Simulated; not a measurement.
Relaxed sheet of HfF2 (a trial structure of the 1H type), cell area A = 7.978 Å²:

```
CELL_PARAMETERS angstrom
3.03511 0.00000 0.00000
-1.51755 2.62848 0.00000
0.00000 0.00000 32.00000
ATOMIC_POSITIONS crystal
Hf 0.00000 0.00000 0.50000
F 0.33333 0.66667 0.54460
F 0.33333 0.66667 0.45540
```

These are results of DFT PBE+D3(BJ), scalar-relativistic, plane waves, PAW, not measurements. Plane waves to 420 eV, a k mesh through Γ of 12×12×1 on the computed 3-atom cell and Gaussian smearing (0.02 eV); no spin polarisation. No periodic images along c.

Under strain along x with y held, atoms relaxed, stress positive in compression; ΔE is the free energy at this smearing, of which the stress is the derivative:

```
strain (%)  σxx (N/m)  σyy (N/m)  ΔE (meV/cell) thickness (Å)
        -2      2.573      0.389          12.53          2.878
        +2     -2.236     -0.356          11.27          2.832
```

Task: Which in-plane elastic constants follow from the stresses?

Result: Central differences over Δε = 0.04 give C11 = 120.2 N/m from the stress along the strain and C12 = 18.6 N/m from the stress across it. The sheet is hexagonal, so C22 = C11: Poisson's ratio is C12/C11 = 0.15, Young's modulus (C11² − C12²)/C11 = 117 N/m and the shear modulus (C11 − C12)/2 = 50.8 N/m.

Task: Do the energies agree?

Result: The second difference [ΔE(−ε) + ΔE(+ε)]/(A·ε²) = (12.53 + 11.27) meV/(7.978 Å² × 0.0004) × 16.02 N/m per eV/Å² = 119.5 N/m should equal C11 = 120.2 N/m; they differ by 0.6 %, so the two routes agree. The stress in compression and in tension differ in size because of the third-order constants.

Task: The unstrained thickness between the outer atoms is 2.855 Å. How does it respond?

Result: d ln t/dε = (2.832 − 2.878)/(2.855 × 0.04) = -0.40: the sheet thins as it is stretched, as its bonds turn towards the plane.

Task: The gap on the k mesh is 1.224 eV at −2 %, 1.152 eV unstrained and 1.080 eV at +2 %. What is its slope?

Result: On the stretched side -36 meV a percent, on the compressed side -36 meV a percent.

Wall times with 3 atoms in the input, where recorded: PBE+D3(BJ) cell relaxation, 26 s; PBE+D3(BJ) relaxation (3 runs), 82 s to 1.7 min each. They ran on one thread (processor not recorded). The times give a sense of scale, and aren't a controlled comparison. The program was a development build.
